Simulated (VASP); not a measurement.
# PbTe: parallel tempering

PbTe, Fm-3m (no. 225), 8 atoms in the cell. PBE, parallel tempering; PAW potentials Pb, Te (PBE set).

Ensemble: parallel tempering; Temperatures (K): 300, 330, 363, 399; Steps between swap attempts: 5.

## Input

01/INCAR:
```
GGA = PE
PREC = Normal
ENCUT = 200
EDIFF = 1e-05
NELMIN = 4
NELM = 60
ALGO = Normal
LREAL = Auto
LASPH = .TRUE.
ISMEAR = 0
SIGMA = 0.05
ISYM = 0
LWAVE = .FALSE.
LCHARG = .FALSE.
IBRION = 0
NSW = 366
POTIM = 4.0
ISIF = 2
RANDOM_SEED = 917188 0 0
MDALGO = 1
ANDERSEN_PROB = 0.1
IMAGES = 4
LTEMPER = .TRUE.
NTEMPER = 5
TEBEG = 300
TEEND = 300
```

02/INCAR:
```
GGA = PE
PREC = Normal
ENCUT = 200
EDIFF = 1e-05
NELMIN = 4
NELM = 60
ALGO = Normal
LREAL = Auto
LASPH = .TRUE.
ISMEAR = 0
SIGMA = 0.05
ISYM = 0
LWAVE = .FALSE.
LCHARG = .FALSE.
IBRION = 0
NSW = 366
POTIM = 4.0
ISIF = 2
RANDOM_SEED = 917189 0 0
MDALGO = 1
ANDERSEN_PROB = 0.1
IMAGES = 4
LTEMPER = .TRUE.
NTEMPER = 5
TEBEG = 330
TEEND = 330
```

03/INCAR:
```
GGA = PE
PREC = Normal
ENCUT = 200
EDIFF = 1e-05
NELMIN = 4
NELM = 60
ALGO = Normal
LREAL = Auto
LASPH = .TRUE.
ISMEAR = 0
SIGMA = 0.05
ISYM = 0
LWAVE = .FALSE.
LCHARG = .FALSE.
IBRION = 0
NSW = 366
POTIM = 4.0
ISIF = 2
RANDOM_SEED = 917190 0 0
MDALGO = 1
ANDERSEN_PROB = 0.1
IMAGES = 4
LTEMPER = .TRUE.
NTEMPER = 5
TEBEG = 363
TEEND = 363
```

04/INCAR:
```
GGA = PE
PREC = Normal
ENCUT = 200
EDIFF = 1e-05
NELMIN = 4
NELM = 60
ALGO = Normal
LREAL = Auto
LASPH = .TRUE.
ISMEAR = 0
SIGMA = 0.05
ISYM = 0
LWAVE = .FALSE.
LCHARG = .FALSE.
IBRION = 0
NSW = 366
POTIM = 4.0
ISIF = 2
RANDOM_SEED = 917191 0 0
MDALGO = 1
ANDERSEN_PROB = 0.1
IMAGES = 4
LTEMPER = .TRUE.
NTEMPER = 5
TEBEG = 399
TEEND = 399
```

INCAR:
```
SYSTEM = TePb
  GGA = PE
  PREC = Normal
  ENCUT = 200
  EDIFF = 1E-5
  NELMIN = 4
  NELM = 60
  ALGO = Normal
  LREAL = Auto
  LASPH = .True.
  ISMEAR = 0
  SIGMA = 0.05
  ISYM = 0
  LWAVE = .False.
  LCHARG = .False.
  IBRION = 0
  NSW = 366
  POTIM = 4.0
  ISIF = 2
  RANDOM_SEED = 917188 0 0
  MDALGO = 1
  ANDERSEN_PROB = 0.1
  IMAGES = 4
  LTEMPER = .True.
  NTEMPER = 5
  TEBEG = 300
  TEEND = 300
```

KPOINTS:
```
k-points
0
Monkhorst-Pack
  2 2 2
```

01/POSCAR:
```
TePb
1.0
    6.4620000000      0.0000000000      0.0000000000
    0.0000000000      6.4620000000      0.0000000000
    0.0000000000      0.0000000000      6.4620000000
Pb Te
4 4
Direct
    0.0000000000      0.0000000000      0.0000000000
    0.0000000000      0.5000000000      0.5000000000
    0.5000000000      0.0000000000      0.5000000000
    0.5000000000      0.5000000000      0.0000000000
    0.5000000000      0.0000000000      0.0000000000
    0.5000000000      0.5000000000      0.5000000000
    0.0000000000      0.0000000000      0.5000000000
    0.0000000000      0.5000000000      0.0000000000
```

02/POSCAR:
```
TePb
1.0
    6.4620000000      0.0000000000      0.0000000000
    0.0000000000      6.4620000000      0.0000000000
    0.0000000000      0.0000000000      6.4620000000
Pb Te
4 4
Direct
    0.0000000000      0.0000000000      0.0000000000
    0.0000000000      0.5000000000      0.5000000000
    0.5000000000      0.0000000000      0.5000000000
    0.5000000000      0.5000000000      0.0000000000
    0.5000000000      0.0000000000      0.0000000000
    0.5000000000      0.5000000000      0.5000000000
    0.0000000000      0.0000000000      0.5000000000
    0.0000000000      0.5000000000      0.0000000000
```

03/POSCAR:
```
TePb
1.0
    6.4620000000      0.0000000000      0.0000000000
    0.0000000000      6.4620000000      0.0000000000
    0.0000000000      0.0000000000      6.4620000000
Pb Te
4 4
Direct
    0.0000000000      0.0000000000      0.0000000000
    0.0000000000      0.5000000000      0.5000000000
    0.5000000000      0.0000000000      0.5000000000
    0.5000000000      0.5000000000      0.0000000000
    0.5000000000      0.0000000000      0.0000000000
    0.5000000000      0.5000000000      0.5000000000
    0.0000000000      0.0000000000      0.5000000000
    0.0000000000      0.5000000000      0.0000000000
```

04/POSCAR:
```
TePb
1.0
    6.4620000000      0.0000000000      0.0000000000
    0.0000000000      6.4620000000      0.0000000000
    0.0000000000      0.0000000000      6.4620000000
Pb Te
4 4
Direct
    0.0000000000      0.0000000000      0.0000000000
    0.0000000000      0.5000000000      0.5000000000
    0.5000000000      0.0000000000      0.5000000000
    0.5000000000      0.5000000000      0.0000000000
    0.5000000000      0.0000000000      0.0000000000
    0.5000000000      0.5000000000      0.5000000000
    0.0000000000      0.0000000000      0.5000000000
    0.0000000000      0.5000000000      0.0000000000
```

Commands:
```
cat potpaw_PBE.64/Pb/POTCAR potpaw_PBE.64/Te/POTCAR > POTCAR
mpirun -np 4 vasp_std > vasp.out
```

## Result

Mean potential energy by target temperature, over all images (they swap their temperatures):

| Target temperature (K) | Mean potential energy (eV/atom) |
|---|---|
| 300 | -4.0092 |
| 330 | -4.0069 |
| 363 | -4.0021 |
| 399 | -4.0000 |

01/OSZICAR:
```
N       E                     dE             d eps       ncg     rms          rms(c)
DAV:   1     0.109184036744E+03    0.10918E+03   -0.80942E+03   200   0.573E+02
DAV:   2    -0.235308911498E+02   -0.13271E+03   -0.13161E+03   245   0.130E+02
DAV:   3    -0.324000346361E+02   -0.88691E+01   -0.88517E+01   238   0.387E+01
DAV:   4    -0.325839780611E+02   -0.18394E+00   -0.18387E+00   280   0.640E+00
DAV:   5    -0.325883280810E+02   -0.43500E-02   -0.43493E-02   248   0.941E-01    0.148E+01
DAV:   6    -0.323141751629E+02    0.27415E+00   -0.79016E-01   248   0.279E+00    0.904E+00
DAV:   7    -0.323260313786E+02   -0.11856E-01   -0.49579E-01   288   0.227E+00    0.184E+00
DAV:   8    -0.323168239332E+02    0.92074E-02   -0.74855E-02   256   0.100E+00    0.111E+00
DAV:   9    -0.323173055870E+02   -0.48165E-03   -0.32070E-03   272   0.270E-01    0.326E-01
DAV:  10    -0.323172439901E+02    0.61597E-04   -0.21597E-03   304   0.145E-01    0.118E-01
DAV:  11    -0.323172645366E+02   -0.20547E-04   -0.10434E-04   272   0.448E-02    0.462E-02
DAV:  12    -0.323172919253E+02   -0.27389E-04   -0.58038E-05   240   0.328E-02    0.936E-02
[... left out ...]
    339 T=   357. E= -.31662106E+02 F= -.31984925E+02 E0= -.31984925E+02  EK= 0.32282E+00 SP= 0.00E+00 SK= 0.00E+00
    365 T=   406. E= -.31688148E+02 F= -.32055850E+02 E0= -.32055850E+02  EK= 0.36770E+00 SP= 0.00E+00 SK= 0.00E+00
[... last step whole ...]
       N       E                     dE             d eps       ncg     rms          rms(c)
DAV:   1    -0.320660725365E+02   -0.10221E-01   -0.51444E-02   202   0.140E+00    0.189E-01
DAV:   2    -0.320668120929E+02   -0.73956E-03   -0.80761E-03   271   0.341E-01    0.115E-01
DAV:   3    -0.320668086173E+02    0.34756E-05   -0.11294E-04   264   0.504E-02    0.859E-02
DAV:   4    -0.320668011531E+02    0.74642E-05   -0.15665E-05   208   0.180E-02
    366 T=   374. E= -.31728358E+02 F= -.32066801E+02 E0= -.32066801E+02  EK= 0.33844E+00 SP= 0.00E+00 SK= 0.00E+00
```

Limits: 1464 fs of 8 atoms are too short for converged averages.

VASP 6.6.1 took 1009 s on 4 cores (Intel Xeon 6975P-C (Granite Rapids)), a shared host.
